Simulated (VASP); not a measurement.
Here is a VASP 6.6.1 calculation.

The input INCAR:

```
PREC = Accurate ; ENCUT = 600
EDIFF = 1E-7 ; ISMEAR = 0
SIGMA = 0.05 ; LREAL = F
LASPH = T ; NELM = 60
ALGO = Normal ; ISIF = 3
LWAVE = F ; LCHARG = F
GGA = PE ; IBRION = 2
NSW = 60 ; EDIFFG = -0.01
```

Contents of KPOINTS:

```
Automatic mesh
0
Gamma
  8 8 9
```

File POSCAR:

```
TiAs
1.0
    3.5863300000      0.0000000000      0.0000000000
    0.0000000000      3.5863300000      0.0000000000
    0.0000000000      0.0000000000      2.8093200000
Ti As
1 1
Direct
    0.0000000000      0.0000000000      0.0000000000
    0.5000000000      0.5000000000      0.0000000000
```

Potentials or basis: VASP PAW PBE potentials, release 64 (Ti_sv, As).

The run is started by

```console
$ cat potpaw_PBE.64/Ti_sv/POTCAR potpaw_PBE.64/As/POTCAR > POTCAR
$ mpirun -np 1 vasp_std > vasp.out
```

**Question.** What does it give for the band gap on the k mesh?

**Answer.** None (metal or under the smearing width).

**Question.** Predict the space group after relaxing (to 0.05 Å).

**Answer.** P4/mmm (No. 123).

Final structure:
```xyz
2
Lattice="3.6266 0.0000 0.0000 0.0000 3.6266 0.0000 0.0000 0.0000 2.9073" Properties=species:S:1:pos:R:3 pbc="T T T"
Ti    0.0000    0.0000    0.0000
As    1.8133    1.8133    0.0000
```

The PBE cell relaxation behind this (2 atoms in its input) needed 1.7 min of wall time on one MPI rank of Intel Xeon Platinum 8488C (Sapphire Rapids). The host was shared with other jobs.
